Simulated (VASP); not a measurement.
**Zn5HO5: single point with PBE**

Zn5HO5, a slab with vacuum:

```
CELL_PARAMETERS angstrom
3.25000 0.00000 0.00000
0.00000 5.21000 0.00000
0.00000 0.00000 28.69652
ATOMIC_POSITIONS crystal
Zn 0.00000 0.00000 0.26136
Zn 0.50000 0.50000 0.29405
Zn 0.50000 0.00985 0.36093
Zn 0.00000 0.50535 0.39490
Zn 0.00000 0.00701 0.46057
Zn 0.50000 0.50597 0.49525
Zn 0.50000 0.00801 0.56058
Zn 0.00000 0.50493 0.59629
Zn 0.00000 0.01463 0.65966
Zn 0.50000 0.46954 0.70352
O 0.00000 0.38000 0.26136
O 0.50000 0.88000 0.29405
O 0.50000 0.38932 0.36168
O 0.00000 0.88967 0.39419
O 0.00000 0.39005 0.46119
O 0.50000 0.89014 0.49470
O 0.50000 0.39092 0.56131
O 0.00000 0.89006 0.59513
O 0.00000 0.39181 0.66175
O 0.50000 0.87260 0.69452
H 0.50000 0.96742 0.72415
H 0.50000 0.33371 0.75198
```

The cell was built by a generator and needn't be a form met in nature.

```yaml
Program: VASP 6.6.1
Task: single point
Functional: PBE
Potentials_or_basis: VASP PAW PBE potentials, release 64 (Zn, O, H)
Cutoff: 520 eV
k_mesh: 8 × 5 × 1
Occupations: gaussian, width 0.05 eV
Spin: no spin polarisation
```

- Largest force: 1.573 eV/Å
- Band gap on the k mesh: 0.66 eV, direct

Forces on the atoms (eV/Å):
```
Zn   0.000  1.240  0.968
Zn   0.000 -0.723 -0.514
Zn   0.000 -0.012 -0.018
Zn   0.000  0.002  0.006
Zn   0.000 -0.006 -0.007
Zn   0.000  0.000  0.000
Zn   0.000 -0.008 -0.004
Zn   0.000 -0.001 -0.005
Zn   0.000 -0.019  0.014
Zn   0.000 -0.006  0.028
O    0.000 -0.623  0.026
O    0.000  0.100 -0.566
O    0.000  0.016 -0.014
O    0.000 -0.001  0.006
O    0.000  0.005 -0.002
O    0.000  0.002  0.000
O    0.000  0.012  0.004
O    0.000 -0.006 -0.011
O    0.000  0.040  0.023
O    0.000 -0.049 -0.033
H    0.000  0.046  0.085
H    0.000 -0.010  0.014
```

Levels at points of the mesh, in eV from the valence-band top:
| k point | band 87 | band 88 | band 89 | band 90 | band 91 | band 92 | band 93 | band 94 | band 95 | band 96 |
| --- | --- | --- | --- | --- | --- | --- | --- | --- | --- | --- |
| (0.00, 0.00, 0.00) | -0.55 | -0.46 | -0.39 | -0.30 | 0.00 | 0.66 | 1.50 | 2.53 | 3.59 | 4.56 |
| (0.50, 0.00, 0.00) | -1.39 | -1.27 | -1.19 | -0.67 | -0.43 | 3.47 | 5.04 | 5.37 | 5.46 | 5.48 |

Run time: 16 min on 1 thread of AMD EPYC 9R45 (Zen 5), on a shared host, peak memory 0.75 GiB.
